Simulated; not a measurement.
# Relaxation: CsCuS$_{2}$

input.yaml:

```yaml
crystal:
  lattice:
    - [3.65609745, 5.90905595, 0.0]
    - [3.65609745, -5.90905595, 0.0]
    - [2.08875152, 0.0, -5.11834329]
  atoms:
    - { symbol: Cu, position: [0.0, 0.0, 0.75] }
    - { symbol: Cu, position: [0.0, 0.0, 0.25] }
    - { symbol: Cs, position: [0.354, 0.646, 0.75] }
    - { symbol: Cs, position: [0.646, 0.354, 0.25] }
    - { symbol: S, position: [0.299, 0.079, 0.93] }
    - { symbol: S, position: [0.921, 0.701, 0.57] }
    - { symbol: S, position: [0.701, 0.921, 0.07] }
    - { symbol: S, position: [0.079, 0.299, 0.43] }
  symmetry: { tolerance: 0.0003 }
kpoints:
  mp_grid: { grid: [4, 4, 4], shift: [0, 0, 0] }
magnetization:
  spin_polarized: false
scf:
  occupations: { method: gaussian, width: 0.051 }
  lower_state_search: "off"
hamiltonian:
  pseudopotentials: { kind: paw }
  xc: pbe
basis:
  ecutwfc: 420
  fft_grid_basis: typed
relax:
  max_steps: 60
  f_tol: 0.03
output:
  forces: true
  stress: true
  eigenvalues: true
  bader: true
  populations: true
  elf: true
  write_potential: true
  volumetric_format: npy
  dos:
    e_range: [-12, 8]
    de: 0.05
    projected: { site_lists: { Cs: [Cs], Cu: [Cu], S: [S] } }
  write_density: true
checkpoint:
  read: saved_state
```

Run with:

```bash
dft run input.yaml --threads 2 --pin off --max-ram 2560MiB --backend cpu --events-out ev --progress --plain --runs-dir out
```

Origin of the cell: a known structure type with other elements, at an estimated volume, so it need not be a known compound.

The saved state is a converged single point of the same cell.

Steps:

| step | ΔF (meV/atom) | max force component (eV/Å) | SCF iterations | step was |
| --- | --- | --- | --- | --- |
| 1 | 0.0 | 0.578 | 9 | accepted |
| 2 | -20.2 | 0.351 | 7 | accepted |
| 3 | -27.7 | 0.248 | 8 | accepted |
| 4 | -29.8 | 0.087 | 5 | accepted |
| 5 | -30.3 | 0.047 | 7 | accepted |
| 6 | -30.4 | 0.006 | 7 | accepted |

Step 1, with forces in eV/Å:

```xyz
8
Lattice="3.656 5.909 0.000 3.656 -5.909 0.000 2.089 0.000 -5.118" Properties=species:S:1:pos:R:3:forces:R:3 pbc="T T T" step=1
Cu    1.567    0.000   -3.839    0.000    0.368    0.000
Cu    0.522    0.000   -1.280    0.000   -0.368    0.000
Cs    5.223   -1.725   -3.839    0.000    0.077    0.000
Cs    4.178    1.725   -1.280    0.000   -0.077    0.000
S     3.325    1.300   -4.760   -0.578   -0.365    0.345
S     7.121    1.300   -2.917    0.578   -0.365   -0.345
S     6.076   -1.300   -0.358    0.578    0.365   -0.345
S     2.280   -1.300   -2.201   -0.578    0.365    0.345
```

Step 2, with forces in eV/Å:

```xyz
8
Lattice="3.656 5.909 0.000 3.656 -5.909 0.000 2.089 0.000 -5.118" Properties=species:S:1:pos:R:3:forces:R:3 pbc="T T T" step=2
Cu    1.567   -0.020   -3.839    0.000    0.284    0.000
Cu    0.522    0.020   -1.280    0.000   -0.284    0.000
Cs    5.223   -1.683   -3.839    0.000    0.038    0.000
Cs    4.178    1.683   -1.280    0.000   -0.038    0.000
S     3.268    1.288   -4.713   -0.351   -0.206    0.192
S     7.177    1.288   -2.964    0.351   -0.206   -0.192
S     6.133   -1.288   -0.405    0.351    0.206   -0.192
S     2.224   -1.288   -2.154   -0.351    0.206    0.192
```

Step 3, with forces in eV/Å:

```xyz
8
Lattice="3.656 5.909 0.000 3.656 -5.909 0.000 2.089 0.000 -5.118" Properties=species:S:1:pos:R:3:forces:R:3 pbc="T T T" step=3
Cu    1.567    0.037   -3.839    0.000   -0.248    0.000
Cu    0.522   -0.037   -1.280    0.000    0.248    0.000
Cs    5.223   -1.649   -3.839    0.000    0.016    0.000
Cs    4.178    1.649   -1.280    0.000   -0.016    0.000
S     3.200    1.277   -4.682    0.061    0.053   -0.151
S     7.245    1.277   -2.996   -0.061    0.053    0.151
S     6.201   -1.277   -0.437   -0.061   -0.053    0.151
S     2.156   -1.277   -2.122    0.061   -0.053   -0.151
```

Step 4, with forces in eV/Å:

```xyz
8
Lattice="3.656 5.909 0.000 3.656 -5.909 0.000 2.089 0.000 -5.118" Properties=species:S:1:pos:R:3:forces:R:3 pbc="T T T" step=4
Cu    1.567    0.005   -3.839    0.000   -0.042    0.000
Cu    0.522   -0.005   -1.280    0.000    0.042    0.000
Cs    5.223   -1.640   -3.839    0.000    0.087    0.000
Cs    4.178    1.640   -1.280    0.000   -0.087    0.000
S     3.163    1.322   -4.701    0.012   -0.011   -0.029
S     7.283    1.322   -2.976   -0.012   -0.011    0.029
S     6.238   -1.322   -0.417   -0.012    0.011    0.029
S     2.118   -1.322   -2.142    0.012    0.011   -0.029
```

Step 5, with forces in eV/Å:

```xyz
8
Lattice="3.656 5.909 0.000 3.656 -5.909 0.000 2.089 0.000 -5.118" Properties=species:S:1:pos:R:3:forces:R:3 pbc="T T T" step=5
Cu    1.567    0.002   -3.839    0.000   -0.010    0.000
Cu    0.522   -0.002   -1.280    0.000    0.010    0.000
Cs    5.223   -1.612   -3.839    0.000    0.047    0.000
Cs    4.178    1.612   -1.280    0.000   -0.047    0.000
S     3.150    1.334   -4.707    0.005   -0.004   -0.005
S     7.295    1.334   -2.970   -0.005   -0.004    0.005
S     6.251   -1.334   -0.411   -0.005    0.004    0.005
S     2.106   -1.334   -2.148    0.005    0.004   -0.005
```

Step 6, with forces in eV/Å:

```xyz
8
Lattice="3.656 5.909 0.000 3.656 -5.909 0.000 2.089 0.000 -5.118" Properties=species:S:1:pos:R:3:forces:R:3 pbc="T T T" step=6
Cu    1.567    0.001   -3.839    0.000   -0.006    0.000
Cu    0.522   -0.001   -1.280    0.000    0.006    0.000
Cs    5.223   -1.584   -3.839    0.000    0.004    0.000
Cs    4.178    1.584   -1.280    0.000   -0.004    0.000
S     3.141    1.343   -4.710   -0.003    0.000   -0.002
S     7.304    1.343   -2.968    0.003    0.000    0.002
S     6.260   -1.343   -0.408    0.003    0.000    0.002
S     2.097   -1.343   -2.151   -0.003    0.000   -0.002
```

```yaml
Free_energy_lowered_by: 30.4 meV/atom
Final_pressure: 1.27 GPa
Relaxation_steps_listed: 6
```

Caveats: no moments, though an odd count or open d shells may carry them; the SCF threshold is looser than advised for a stress; the k mesh is coarse if the cell is a metal; the relaxation held the start's symmetry, so the end may be a saddle point.

The run took 59 s of wall time on 2 CPU thread(s) of a shared host, from a saved density.
